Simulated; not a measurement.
# Dielectric response of Ga2O3 (0001) films, part 4 of 7

Wanted: ε of corundum Ga2O3 (0001) by finite fields on slabs, and the band edges against the vacuum where run.

Plane-wave DFT, PBEsol, built-in PAW (the session's first sound run).

So far, gap on the k-mesh (eV): step 2 (relaxation, 15 atoms, units 3) 3.17; step 5 (applied field, field -0.05 V/Å) 3.17; step 7 (field 0.05 V/Å, other threshold, other force threshold) 3.17; step 8 (field -0.05 V/Å, other threshold, other force threshold) 3.17; step 10 (20 atoms, units 4) 2.94.

### Step 11. Single point on the relaxed film, 20 atoms, units 4

The next thickness, treated alike, so that differences show the interior and the faces cancel.

input.yaml

```yaml
crystal:
  lattice:
    - [4.9799999995, 0.0, 0.0]
    - [-2.4899999998, 4.3128065104, 0.0]
    - [0.0, 0.0, 26.3713666667]
  atoms:
    - { symbol: Ga, position: [0.6666666667, 0.3333333333, 0.3695505589] }
    - { symbol: O, position: [0.3019860486, -0.0149662338, 0.3711915313] }
    - { symbol: O, position: [0.0149662338, 0.3169522825, 0.3711915313] }
    - { symbol: O, position: [0.6830477175, 0.6980139514, 0.3711915313] }
    - { symbol: Ga, position: [0.3333333333, 0.6666666667, 0.4044591666] }
    - { symbol: Ga, position: [0.0, 0.0, 0.4191492434] }
    - { symbol: O, position: [0.022404673, 0.6648728612, 0.4565943295] }
    - { symbol: O, position: [0.3351271388, 0.3575318119, 0.4565943295] }
    - { symbol: O, position: [0.6424681881, 0.977595327, 0.4565943295] }
    - { symbol: Ga, position: [0.6666666667, 0.3333333333, 0.4909859531] }
    - { symbol: Ga, position: [0.3333333333, 0.6666666667, 0.5090140469] }
    - { symbol: O, position: [0.9775953276, 0.3351271396, 0.543405671] }
    - { symbol: O, position: [0.6648728604, 0.6424681881, 0.543405671] }
    - { symbol: O, position: [0.3575318119, 0.0224046724, 0.543405671] }
    - { symbol: Ga, position: [0.0, 0.0, 0.5808507564] }
    - { symbol: Ga, position: [0.6666666667, 0.3333333333, 0.5955408332] }
    - { symbol: O, position: [0.6980139498, 0.0149662331, 0.6288084688] }
    - { symbol: O, position: [-0.0149662331, 0.6830477166, 0.6288084688] }
    - { symbol: O, position: [0.3169522834, 0.3019860502, 0.6288084688] }
    - { symbol: Ga, position: [0.3333333333, 0.6666666667, 0.6304494397] }
kpoints:
  mp_grid: { grid: [6, 6, 1] }
hamiltonian:
  xc: pbesol
scf:
  occupations: { method: fixed }
  convergence: { dr2_threshold: 1.0e-09 }
efield:
  axis: 3
  dipole_correction: true
  ramp_position: 0.97
  ramp_width: 0.06
output:
  eigenvalues: true
  write_potential: true
  write_density: true
  volumetric_format: npy
  elf: true
```

Started as:

```bash
$ dft run input.yaml --threads 16 --pin off --max-ram 32768MiB --backend cpu --events-out ev --progress --plain --runs-dir out
```

Numbers of over 12 decimals in the logs are rounded to 6 here.

The log of the run:

```text
[...]
Crystal: 20 atoms, lattice volume = 566.398 Å³
Basis set: ecut = 420 eV, 11051 PW (Γ)
Bands: 108, of which v1, the nominal top of the filled ones, is band 88 counted from 1 (87 counted from 0)
Symmetry: 3 space group operations
k-points: 8 of 36 (time reversal used)
[...]
k-point 1: bands = [... 84 lower, -1.7127, -1.6471, -1.5990, -1.5634, 2.0799, 2.8138, 4.0020, 4.7558, ... 16 higher]
  k-point 2: bands = [... 84 lower, -1.8358, -1.7685, -1.6964, -1.6061, 3.2471, 3.5075, 4.2996, 4.9973, ... 16 higher]
  k-point 7: bands = [... 84 lower, -1.8726, -1.8118, -1.6070, -1.6070, 3.8383, 3.8383, 4.7764, 4.7764, ... 16 higher]
[key lines of the parts left out:]
SCF converged after 10 iterations
Free energy (F): -36680.452994 eV
Fermi energy:    -1.509098 eV
Dipole field:    D = -0.000000 V/Å  (p = -0.000000 e·Å, saw-weighted, corrected)
Work function:   Φ+ = 6.9137 eV   Φ− = 6.9136 eV
```

It took 7.1 s on 16 threads of Arm Neoverse V1, shared host; peak memory 2.3 GiB; 1.8 min of CPU time.

The gap is 2.94 eV, with the valence edge 6.91 eV and the conduction edge 3.98 eV under the upper vacuum level.

### Step 12. Single point, 20 atoms, units 4, field 0.05 V/Å

Changes to input.yaml since step 11:

```diff
@@ -32,3 +32,3 @@
   occupations: { method: fixed }
-  convergence: { dr2_threshold: 1.0e-09 }
+  convergence: { dr2_threshold: 1.0e-10 }
 efield:
@@ -38,4 +38,4 @@
   ramp_width: 0.06
+  amplitude: 0.05
 output:
-  eigenvalues: true
   write_potential: true
@@ -43,2 +43 @@
   volumetric_format: npy
-  elf: true
```

The log of the run:

```text
[...]
Crystal: 20 atoms, lattice volume = 566.398 Å³
Basis set: ecut = 420 eV, 11051 PW (Γ)
Bands: 108, of which v1, the nominal top of the filled ones, is band 88 counted from 1 (87 counted from 0)
Symmetry: 3 space group operations
k-points: 8 of 36 (time reversal used)
[...]
k-point 0: bands = [... 84 lower, -1.5826, -1.5826, -1.5240, -1.5240, 1.4273, 2.4165, 3.7810, 4.5991, ... 16 higher]
  k-point 1: bands = [... 84 lower, -1.7144, -1.6484, -1.6052, -1.5514, 2.0780, 2.8144, 4.0009, 4.7533, ... 16 higher]
  k-point 2: bands = [... 84 lower, -1.8345, -1.7719, -1.6936, -1.6038, 3.2398, 3.5133, 4.2994, 4.9944, ... 16 higher]
  k-point 7: bands = [... 84 lower, -1.8682, -1.8109, -1.6150, -1.5961, 3.7874, 3.8886, 4.7587, 4.7934, ... 16 higher]
[key lines of the parts left out:]
SCF converged after 14 iterations
Free energy (F): -36680.454054 eV
Fermi energy:    -1.505394 eV
Dipole field:    D = 0.013545 V/Å  (p = 0.042398 e·Å, saw-weighted, corrected)
```

It took 8.4 s on 16 threads; peak memory 2.3 GiB; 2.1 min of CPU time.

The dipole is 0.0424 e·Å, and the gap on the mesh 2.933 eV.

### Step 13. Atoms held, 20 atoms, units 4, field -0.05 V/Å

Changes to input.yaml since step 12:

```diff
@@ -38,3 +38,3 @@
   ramp_width: 0.06
-  amplitude: 0.05
+  amplitude: -0.05
 output:
```

The log of the run:

```text
[...]
Crystal: 20 atoms, lattice volume = 566.398 Å³
Basis set: ecut = 420 eV, 11051 PW (Γ)
Bands: 108, of which v1, the nominal top of the filled ones, is band 88 counted from 1 (87 counted from 0)
Symmetry: 3 space group operations
k-points: 8 of 36 (time reversal used)
[...]
k-point 0: bands = [... 84 lower, -1.5826, -1.5826, -1.5240, -1.5240, 1.4273, 2.4165, 3.7810, 4.5991, ... 16 higher]
  k-point 1: bands = [... 84 lower, -1.7144, -1.6484, -1.6052, -1.5514, 2.0780, 2.8144, 4.0009, 4.7533, ... 16 higher]
  k-point 2: bands = [... 84 lower, -1.8345, -1.7719, -1.6936, -1.6038, 3.2398, 3.5133, 4.2994, 4.9944, ... 16 higher]
  k-point 7: bands = [... 84 lower, -1.8682, -1.8109, -1.6150, -1.5961, 3.7874, 3.8886, 4.7587, 4.7934, ... 16 higher]
[key lines of the parts left out:]
SCF converged after 14 iterations
Free energy (F): -36680.454054 eV
Fermi energy:    -1.505395 eV
Dipole field:    D = -0.013545 V/Å  (p = -0.042399 e·Å, saw-weighted, corrected)
```

Elapsed: 8.4 s, on 16 threads; peak memory 2.3 GiB; 2.1 min of CPU time.

The dipole is -0.0424 e·Å, and the gap on the mesh 2.933 eV.

### Step 14. Response with the atoms held, 20 atoms, units 4

This step: plane-wave DFT, PBEsol, built-in PAW; response to a field along the normal, atoms held.

Local field over the applied field, running mean. From the potentials at -0.05 and 0.05 V/Å; running mean over 2.238 Å, taken twice. The local field over applied field by z:

```
z (Å)  local field over applied field
    5                           1.000
    6                           0.995
    7                           0.953
    8                           0.789
    9                           0.510
   10                           0.287
   11                           0.213
   12                           0.215
   13                           0.223
   14                           0.219
   15                           0.211
   16                           0.243
   17                           0.410
   18                           0.692
   19                           0.910
   20                           0.988
   21                           0.999
```

The induced dipole is that of a conductor 7.14 Å thick.

### Step 15. Relaxing the film, 25 atoms, units 5

This step: plane-wave DFT, PBEsol, built-in PAW.

System of this step: Ga2O3 (0001), 5 units. The cell holds 25 atoms: 10 Ga and 15 O. Cell: a = 4.980 Å, b = 4.980 Å, c = 28.610 Å, α = 90.0°, β = 90.0°, γ = 120.0°. It derives from Ga2O3 (corundum Ga2O3). Vacuum lies along c.

The next thickness, treated alike, so that differences show the interior and the faces cancel.

input.yaml

```yaml
crystal:
  lattice:
    - [4.98, 0.0, 0.0]
    - [-2.49, 4.31280651, 0.0]
    - [0.0, 0.0, 28.6097]
  atoms:
    - { symbol: Ga, position: [0.66666667, 0.33333333, 0.3145786219] }
    - { symbol: O, position: [0.305, 0.0, 0.3435262632] }
    - { symbol: O, position: [0.0, 0.305, 0.3435262632] }
    - { symbol: O, position: [0.695, 0.695, 0.3435262632] }
    - { symbol: Ga, position: [0.33333333, 0.66666667, 0.3724739045] }
    - { symbol: Ga, position: [0.0, 0.0, 0.3928154903] }
    - { symbol: O, position: [0.02833333, 0.66666667, 0.4217631316] }
    - { symbol: O, position: [0.33333333, 0.36166667, 0.4217631316] }
    - { symbol: O, position: [0.63833333, 0.97166667, 0.4217631316] }
    - { symbol: Ga, position: [0.66666667, 0.33333333, 0.4507107729] }
    - { symbol: Ga, position: [0.33333333, 0.66666667, 0.4710523587] }
    - { symbol: O, position: [0.97166667, 0.33333333, 0.5] }
    - { symbol: O, position: [0.66666667, 0.63833333, 0.5] }
    - { symbol: O, position: [0.36166667, 0.02833333, 0.5] }
    - { symbol: Ga, position: [0.0, 0.0, 0.5289476413] }
    - { symbol: Ga, position: [0.66666667, 0.33333333, 0.5492892271] }
    - { symbol: O, position: [0.695, 0.0, 0.5782368684] }
    - { symbol: O, position: [0.0, 0.695, 0.5782368684] }
    - { symbol: O, position: [0.305, 0.305, 0.5782368684] }
    - { symbol: Ga, position: [0.33333333, 0.66666667, 0.6071845097] }
    - { symbol: Ga, position: [0.0, 0.0, 0.6275260955] }
    - { symbol: O, position: [0.63833333, 0.66666667, 0.6564737368] }
    - { symbol: O, position: [0.33333333, 0.97166667, 0.6564737368] }
    - { symbol: O, position: [0.02833333, 0.36166667, 0.6564737368] }
    - { symbol: Ga, position: [0.66666667, 0.33333333, 0.6854213781] }
kpoints:
  mp_grid: { grid: [6, 6, 1] }
hamiltonian:
  xc: pbesol
scf:
  occupations: { method: fixed }
  convergence: { dr2_threshold: 1.0e-09 }
efield:
  axis: 3
  dipole_correction: true
  ramp_position: 0.97
  ramp_width: 0.06
relax:
  f_tol: 0.003
  max_steps: 100
output:
  write_potential: true
  write_density: true
  volumetric_format: npy
```

The log of the run:

```text
[...]
Crystal: 25 atoms, lattice volume = 614.473 Å³
Basis set: ecut = 420 eV, 11993 PW (Γ), exchange–correlation on 72×72×384 points (8 copies of the dense FFT grid, shifted against one another)
Bands: 135, of which v1, the nominal top of the filled ones, is band 110 counted from 1 (109 counted from 0)
Symmetry: 3 space group operations
[...]
- { symbol: O, position: [0.308599, 0.309581, 0.579164] }
    - { symbol: Ga, position: [0.333333, 0.666667, 0.614210] }
    - { symbol: Ga, position: [-2.091925597038723e-17, -3.120069397316044e-17, 0.626646] }
    - { symbol: O, position: [0.651419, 0.682012, 0.658037] }
    - { symbol: O, position: [0.317988, 0.969408, 0.658037] }
    - { symbol: O, position: [0.030592, 0.348581, 0.658037] }
    - { symbol: Ga, position: [0.666667, 0.333333, 0.660309] }
[key lines of the parts left out:]
SCF converged after 7 iterations
Free energy (F): -45851.320724 eV
Fermi energy:    -0.645213 eV
Dipole field:    D = -0.000000 V/Å  (p = -0.000000 e·Å, saw-weighted, corrected)
Work function:   Φ+ = 6.8634 eV   Φ− = 6.8635 eV
```

Elapsed: 66 s, on 16 threads; peak memory 3.1 GiB; 17 min of CPU time.

Step by step:

```
step  energy less that of the first step (eV)  largest force component (eV/Å)
   1                                   0.0000                          5.0894
   2                                  -1.9190                          3.4256
   3                                  -3.1069                          1.4836
   4                                  -3.5543                          0.5300
   5                                  -3.6353                          0.1607
   6                                  -3.6352                          0.1594
   7                                  -3.6384                          0.0263
   8                                  -3.6386                          0.0058
   9                                  -3.6386                          0.0015
```

Relaxation step 6 was tried and not accepted.

The run keeps the 3 symmetry operations that it works with, so distortions that break them were not tested.

The atoms that moved most (Å):

```
atom      dx      dy      dz  length
Ga25   0.000   0.000  -0.718   0.718
 Ga1   0.000   0.000   0.718   0.718
 Ga6   0.000   0.000  -0.201   0.201
Ga20   0.000   0.000   0.201   0.201
 O24   0.044  -0.056   0.045   0.084
  O4  -0.071   0.010  -0.045   0.084
  O3   0.044   0.056  -0.045   0.084
 O22   0.027   0.066   0.045   0.084
```

The relaxation took 9 steps and lowered the energy by 3.6 eV; the largest force on the free atoms ends at 0.0015 eV/Å.

The gap is 2.87 eV, with the valence edge 6.86 eV and the conduction edge 3.99 eV under the upper vacuum level.

### Step 16. The relaxed film, single point, 25 atoms, units 5

The next thickness, treated alike, so that differences show the interior and the faces cancel.

input.yaml

```yaml
crystal:
  lattice:
    - [4.9799999995, 0.0, 0.0]
    - [-2.4899999998, 4.3128065104, 0.0]
    - [0.0, 0.0, 28.6097]
  atoms:
    - { symbol: Ga, position: [0.6666666667, 0.3333333333, 0.339690848] }
    - { symbol: O, position: [0.3027409319, -0.0153450034, 0.3419631022] }
    - { symbol: O, position: [0.0153450034, 0.3180859353, 0.3419631022] }
    - { symbol: O, position: [0.6819140647, 0.6972590681, 0.3419631022] }
    - { symbol: Ga, position: [0.3333333333, 0.6666666667, 0.373353539] }
    - { symbol: Ga, position: [0.0, 0.0, 0.3857903213] }
    - { symbol: O, position: [0.0247344821, 0.6676484845, 0.4208359666] }
    - { symbol: O, position: [0.3323515155, 0.3570859976, 0.4208359666] }
    - { symbol: O, position: [0.6429140024, 0.9752655179, 0.4208359666] }
    - { symbol: Ga, position: [0.6666666667, 0.3333333333, 0.4510780995] }
    - { symbol: Ga, position: [0.3333333333, 0.6666666667, 0.4707986232] }
    - { symbol: O, position: [0.970567341, 0.3333333332, 0.5000000002] }
    - { symbol: O, position: [0.6666666668, 0.6372340078, 0.5000000002] }
    - { symbol: O, position: [0.3627659922, 0.029432659, 0.5000000002] }
    - { symbol: Ga, position: [0.0, 0.0, 0.5292013767] }
    - { symbol: Ga, position: [0.6666666667, 0.3333333333, 0.5489219002] }
    - { symbol: O, position: [0.6904193309, -0.0009818176, 0.5791640333] }
    - { symbol: O, position: [0.0009818176, 0.6914011485, 0.5791640333] }
    - { symbol: O, position: [0.3085988515, 0.3095806691, 0.5791640333] }
    - { symbol: Ga, position: [0.3333333333, 0.6666666667, 0.6142096787] }
    - { symbol: Ga, position: [0.0, 0.0, 0.626646461] }
    - { symbol: O, position: [0.6514192685, 0.6820116707, 0.6580368978] }
    - { symbol: O, position: [0.3179883293, 0.9694075979, 0.6580368978] }
    - { symbol: O, position: [0.0305924021, 0.3485807315, 0.6580368978] }
    - { symbol: Ga, position: [0.6666666667, 0.3333333333, 0.660309152] }
kpoints:
  mp_grid: { grid: [6, 6, 1] }
hamiltonian:
  xc: pbesol
scf:
  occupations: { method: fixed }
  convergence: { dr2_threshold: 1.0e-09 }
efield:
  axis: 3
  dipole_correction: true
  ramp_position: 0.97
  ramp_width: 0.06
output:
  eigenvalues: true
  write_potential: true
  write_density: true
  volumetric_format: npy
```

The log of the run:

```text
[...]
Crystal: 25 atoms, lattice volume = 614.473 Å³
Basis set: ecut = 420 eV, 11993 PW (Γ)
Bands: 135, of which v1, the nominal top of the filled ones, is band 110 counted from 1 (109 counted from 0)
Symmetry: 3 space group operations
k-points: 8 of 36 (time reversal used)
[...]
k-point 1: bands = [... 106 lower, -0.8271, -0.7661, -0.7277, -0.6739, 2.9016, 3.4464, 4.4078, 5.3226, ... 21 higher]
  k-point 2: bands = [... 106 lower, -0.9841, -0.9062, -0.7960, -0.7215, 4.0814, 4.2412, 4.8973, 5.5541, ... 21 higher]
  k-point 7: bands = [... 106 lower, -0.8460, -0.8460, -0.8200, -0.7261, 4.6279, 4.6301, 5.5874, 5.6224, ... 21 higher]
[key lines of the parts left out:]
SCF converged after 10 iterations
Free energy (F): -45851.321124 eV
Fermi energy:    -0.645225 eV
Dipole field:    D = -0.000000 V/Å  (p = -0.000001 e·Å, saw-weighted, corrected)
Work function:   Φ+ = 6.8634 eV   Φ− = 6.8635 eV
```

The job ended after 11 s (16 threads; peak memory 2.9 GiB; 2.7 min of CPU time).

The gap is 2.87 eV, with the valence edge 6.86 eV and the conduction edge 3.99 eV under the upper vacuum level.

### Step 17. Atoms held, 25 atoms, units 5, field 0.05 V/Å

Changes to input.yaml since step 16:

```diff
@@ -37,3 +37,3 @@
   occupations: { method: fixed }
-  convergence: { dr2_threshold: 1.0e-09 }
+  convergence: { dr2_threshold: 1.0e-10 }
 efield:
@@ -43,4 +43,4 @@
   ramp_width: 0.06
+  amplitude: 0.05
 output:
-  eigenvalues: true
   write_potential: true
```

The log of the run:

```text
[...]
Crystal: 25 atoms, lattice volume = 614.473 Å³
Basis set: ecut = 420 eV, 11993 PW (Γ)
Bands: 135, of which v1, the nominal top of the filled ones, is band 110 counted from 1 (109 counted from 0)
Symmetry: 3 space group operations
k-points: 8 of 36 (time reversal used)
[...]
k-point 0: bands = [... 106 lower, -0.7191, -0.7191, -0.6302, -0.6302, 2.2271, 2.9955, 4.1252, 5.1352, ... 21 higher]
  k-point 1: bands = [... 106 lower, -0.8317, -0.7745, -0.7265, -0.6568, 2.8980, 3.4481, 4.4073, 5.3202, ... 21 higher]
  k-point 2: bands = [... 106 lower, -0.9791, -0.9118, -0.7913, -0.7165, 4.0644, 4.2559, 4.8971, 5.5537, ... 21 higher]
  k-point 7: bands = [... 106 lower, -0.8598, -0.8297, -0.8267, -0.7158, 4.5637, 4.6938, 5.5762, 5.6186, ... 21 higher]
[key lines of the parts left out:]
SCF converged after 14 iterations
Free energy (F): -45851.322444 eV
Fermi energy:    -0.630220 eV
Dipole field:    D = 0.015550 V/Å  (p = 0.052805 e·Å, saw-weighted, corrected)
```

Elapsed: 13 s, on 16 threads; peak memory 2.8 GiB; 3.2 min of CPU time.

The dipole is 0.0528 e·Å, and the gap on the mesh 2.857 eV.

### Step 18. Single point, 25 atoms, units 5, field -0.05 V/Å

Changes to input.yaml since step 17:

```diff
@@ -43,3 +43,3 @@
   ramp_width: 0.06
-  amplitude: 0.05
+  amplitude: -0.05
 output:
```

The log of the run:

```text
[...]
Crystal: 25 atoms, lattice volume = 614.473 Å³
Basis set: ecut = 420 eV, 11993 PW (Γ)
Bands: 135, of which v1, the nominal top of the filled ones, is band 110 counted from 1 (109 counted from 0)
Symmetry: 3 space group operations
k-points: 8 of 36 (time reversal used)
[...]
k-point 0: bands = [... 106 lower, -0.7191, -0.7191, -0.6302, -0.6302, 2.2271, 2.9955, 4.1252, 5.1352, ... 21 higher]
  k-point 1: bands = [... 106 lower, -0.8317, -0.7745, -0.7265, -0.6568, 2.8980, 3.4481, 4.4073, 5.3202, ... 21 higher]
  k-point 2: bands = [... 106 lower, -0.9791, -0.9118, -0.7913, -0.7165, 4.0644, 4.2559, 4.8971, 5.5537, ... 21 higher]
  k-point 7: bands = [... 106 lower, -0.8598, -0.8297, -0.8267, -0.7158, 4.5637, 4.6938, 5.5762, 5.6186, ... 21 higher]
[key lines of the parts left out:]
SCF converged after 14 iterations
Free energy (F): -45851.322444 eV
Fermi energy:    -0.630220 eV
Dipole field:    D = -0.015550 V/Å  (p = -0.052805 e·Å, saw-weighted, corrected)
```

Wall time 13 s (16 threads); peak memory 2.9 GiB; 3.2 min of CPU time.

The dipole is -0.0528 e·Å, and the gap on the mesh 2.857 eV.

### Step 19. Response with the atoms held, 25 atoms, units 5

This step: plane-wave DFT, PBEsol, built-in PAW; response to a field along the normal, atoms held.

Local field over the applied field, running mean. From the potentials at -0.05 and 0.05 V/Å; running mean over 2.238 Å, taken twice. The local field over applied field by z:

```
z (Å)  local field over applied field
    5                           1.000
    6                           0.994
    7                           0.952
    8                           0.784
    9                           0.504
   10                           0.284
   11                           0.213
   12                           0.216
   13                           0.225
   14                           0.228
   15                           0.228
   16                           0.222
   17                           0.212
   18                           0.226
   19                           0.353
   20                           0.618
   21                           0.868
   22                           0.978
   23                           0.998
```

The induced dipole is that of a conductor 8.90 Å thick.

(Continued in part 5 of 7.)

[Logs are printed without paths, hosts, clocks, repeated set-up lines and the standing remarks that a program may print on its own settings, such as how far it seeks lower states.]

[Hosts, paths, dates, database ids (printed as entryN), source tags and the programs' standing remarks are cut or masked in the printed files.]

[Maps of the electrostatic potential energy from the program leave out the sawtooth potential of an applied field or a dipole correction, so their vacuum need not be flat; planar profiles and work functions include it.]
